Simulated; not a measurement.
# TiSe (zincblende structure)

Computed with an electronic-structure code (plane waves, PAW, 420 eV cutoff): PBE, scalar-relativistic, collinear spin, 10×10×10 k-mesh, Gaussian smearing of 0.05 eV; PAW files: the program's generated set soft_2.

```
Ti Se
1.0
     0.00000    2.90749    2.90749
     2.90749    0.00000    2.90749
     2.90749    2.90749    0.00000
Ti Se
1 1
Cartesian
  0.0000 0.0000 0.0000
  1.4537 1.4537 1.4537
```

The start was a prototype's sites filled with these elements. The Crystallography Open Database lists the compound in space groups Pnma, P63/mmc, so this is a trial structure.

Magnetic state: ferromagnetic, site spin moments Ti 1.04 μB.

The run above is the reference. The same cell was run again with other input settings; several of them aren't fit for production, so the rows show the settings' effect and aren't properties of the material.

```tsv
keys changed	outcome	ΔE (meV/atom)	P (GPa)	gap on the mesh (eV)	cell moment (μB)	largest force component (eV/Å)	SCF iterations	rough core-seconds	new warnings
none (reference)	converged	0.0	0.1	metal	1.39	0.000	–	–	–
scf.eigensolver.kind: "davidson"; basis.ecutwfc: 420 → "33.1 Ry"; scf.occupations.method: "gaussian" → "fermi_dirac"; scf.occupations.width: 0.05 → 0.025	converged	-0.3	0.0	metal	1.38	0.000	17	30	–
scf.initial_density.chi_scale: 0.0; hamiltonian.xc: "pbe" → "revpbe"; basis.ecutwfc: 420 → "550 eV"	converged	–	1.8	metal	1.44	0.000	13	22	–
scf.occupations.method: "gaussian" → "fermi_dirac"; scf.occupations.width: 0.05 → 0.2; accuracy: "medium"	converged	-12.4	0.4	metal	1.23	0.000	12	11	–
scf.algorithm: "density_mixing"; scf.convergence.dr2_threshold: 1e-11	converged	0.0	0.1	metal	1.39	0.000	16	13	–
crystal.symmetry: {"detect": false}; scf.n_extra_bands: 1	converged	0.0	0.1	metal	1.39	0.000	13	140	moment headroom below auto
```

ΔE is the energy with the smearing extrapolated to zero. It is left out where the change alters the Hamiltonian or the spin treatment. The varied runs start from atomic densities (corrected by the program's trained start where that serves), with the default search for lower states unless a row changes it, while the reference went on from a saved state, so a magnet may end in another state whatever the setting.

(1) What happens with these changes: hamiltonian.dispersion: "d3bjatm"; hamiltonian.pseudopotentials: {"kind": "nc"}?

Answer:

(1) outcome converged, P (GPa) -14.8, gap on the mesh (eV) metal, cell moment (μB) 0.54, largest force component (eV/Å) 0.000, SCF iterations 17, rough core-seconds 13, new warnings cutoff below recommended.

Other pseudopotential files need their own cutoff; where it is too low, pressure and moments show the cutoff and not the files.

The pair part of a dispersion correction pulls inward (a three-body part mostly pushes out), and in metals and ionic crystals with large ions it often overbinds.

1 further run (cut off, refused for memory, with changed atoms or starts, or in doubt) is left out.

Of the reference: The run wasn't fully tested for a lower electronic state. Site moments are of spin, integrated over atomic spheres.

Hardware for the timed runs behind this: 2 threads of Arm Neoverse V2. The hosts were shared, and the program was a development build.
